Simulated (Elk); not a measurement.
**A metal with nuclear charge 22.45 (Ti–V)**

The nuclei carry fractional charges, and the cell as many electrons: an alchemical model of alloying.

Elk 11.2.3 (with local patches), all-electron APW+lo, LDA, scalar-relativistic bands, R·Kmax = 7.5, lmax = 8, energies extrapolated to zero smearing, Fermi–Dirac smearing of 0.082 eV, spheres of 2.35 bohr, meshes bcc 18×18×18, fcc 17×17×17, hcp 16×16×9; all structures at 13.76 Å³/atom, hcp at c/a = 1.62. For eight real non-magnetic metals such differences agreed with a second LAPW code within 2 meV/atom on the same meshes, but the meshes themselves leave up to 10 meV/atom. N(EF) comes from the interpolated density of states. The volume was set, not relaxed.

(1) Which structure is lowest at this volume?

Answers

(1) bcc, 97 meV/atom below fcc:

```
structure  E − E(bcc, no spin) (meV/atom)  N(EF), interpolated DOS (states/eV/atom)
      bcc                             0.0                                      1.90
      fcc                            97.0                                      1.58
      hcp                           106.1                                      1.64
```

Run times: 3 timed runs behind this needed 20 to 50 s of wall time each, on one thread of Arm Neoverse N1. Launch command: `OMP_NUM_THREADS=1 elk`. The hosts were shared, so the times are rough.
